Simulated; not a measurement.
The calculation used DFT PBE, scalar-relativistic, plane waves, PAW. Cutoff 420 eV, Γ-centred meshes of about 0.25 Å⁻¹ or finer for metals and 0.3 Å⁻¹ for insulators (2π included), Gaussian smearing. No spin polarisation.

Relaxed forms of Ba2In2SbH3:

Cell 1.

```
CELL_PARAMETERS angstrom
2.27453 1.31320 11.44938
-2.27453 1.31320 11.44938
0.00000 -2.62640 11.44938
ATOMIC_POSITIONS crystal
Ba 0.87607 0.87607 0.87607
Ba 0.12393 0.12393 0.12393
In 0.62205 0.62205 0.62205
In 0.37795 0.37795 0.37795
Sb 0.00000 0.00000 0.00000
H 0.79809 0.79809 0.79809
H 0.20191 0.20191 0.20191
H 0.50000 0.50000 0.50000
```

Cell 2.

```
CELL_PARAMETERS angstrom
2.58098 1.49013 11.13816
-2.58098 1.49013 11.13816
0.00000 -2.98026 11.13816
ATOMIC_POSITIONS crystal
Ba 0.88632 0.88632 0.88632
Ba 0.11368 0.11368 0.11368
In 0.70351 0.70351 0.70351
In 0.29649 0.29649 0.29649
Sb 0.50000 0.50000 0.50000
H 0.50000 0.50000 0.00000
H 0.00000 0.50000 0.50000
H 0.50000 0.00000 0.50000
```

Q: Order them by Kohn–Sham gap, widest first, and say which is lowest in energy.

A: Gaps on the mesh: 1.00 eV for cell 2, none for cell 1. Lowest in energy is cell 1; cell 2 lies 133 meV/atom higher. The widest gap doesn't belong to the lowest form. Counting H or Sb atoms around Ba and In (for each partner element, those within 1.25 times its shortest distance or 1.15 times the sum of covalent radii, where it is the nearest in units of that sum or under 1.3): cell 1 (R-3m, 25.6 Å³/atom) has Ba 8, In 3; cell 2 (R-3m, 32.1 Å³/atom) has Ba 3, In 3.

Gaps are read on each cell's k mesh and can be smaller between its points; Kohn–Sham gaps at this level usually fall short of measured ones, and a small gap can close altogether. Spin–orbit coupling, which can matter for Sb, is left out. With hydrogen, zero-point motion can shift such differences by 10 meV/atom or more. With atoms moved at random, cell 1 came back. Cell 2 had no clear such test and can be a saddle point. Some structure types and database cells were kept out of the candidates from the start, so a known form may be missing.

Time and hardware: of two of the runs behind this (PBE cell relaxation; inputs of 8 atoms), the shorter needed 49 s of wall time and the longer 9.2 min, on one thread of Arm Neoverse V1. Launch command: `dft run input.yaml --threads 1 --pin off --max-ram 2560MiB --backend cpu --events-out ev --progress --plain --runs-dir out`. The hosts were shared, so the times are rough. The program was a development build.
